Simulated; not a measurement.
**Formation energy of CaB6-type ThB6**

The computed numbers are results of PBE, scalar-relativistic (no spin polarisation) in a plane-wave PAW code at 420 eV, Γ-centred 8×8×8 mesh, 0.05 eV Gaussian smearing. The datasets are the program's generated set soft_2.

The start was a prototype's sites filled with these elements; the Crystallography Open Database holds the compound in this structure.

Symmetry: Pm-3m, No. 221, cubic system. The conventional cell has a = 4.109 Å, b = 4.109 Å, c = 4.109 Å, α = 90.00°, β = 90.00°, γ = 90.00°. Th (site symmetry m-3m) is surrounded by 24 B at 3.02 Å. Around B (site symmetry 4mm) lie 5 B at 1.62 to 1.76 Å. (Shells end 15 % past the nearest neighbour.)

The elements were computed in their standard states with the same datasets, cutoff and functional (metals past bismuth relaxed, though not below 94.5 % of their measured volumes, the rest of the way estimated from pressure and bulk modulus). Total energies depend on the potentials used, so only differences within one code and one set of settings carry meaning.

Energy of the relaxed cell (7 atoms, smearing extrapolated to zero): -14172.559 eV. Elements, in eV/atom: Th -13233.677, B -155.914.

Question: What is the formation energy?

Answer: [-14172.559 − (1 × -13233.677 + 6 × -155.914)] / 7 = -0.49 eV/atom, or -47 kJ per mole of atoms.

The value is for 0 K, without zero-point energy. A negative value shows stability against the elements alone, not against other compounds or structures.

For elements this heavy, spin–orbit coupling would shift levels and gaps; it isn't included here.

Wall times with 7 atoms in the input, where recorded: PBE relaxation (7 runs), 2.8 to 3.8 s each; PBE single point, 16 s. They ran on 4 threads of Arm Neoverse V1. Launch command: `dft run input.yaml --threads 4 --pin off --max-ram 8192MiB --backend cpu --events-out ev --progress --plain --runs-dir out`. This isn't a like-for-like benchmark. The hosts were shared with other jobs. The program was a development build.
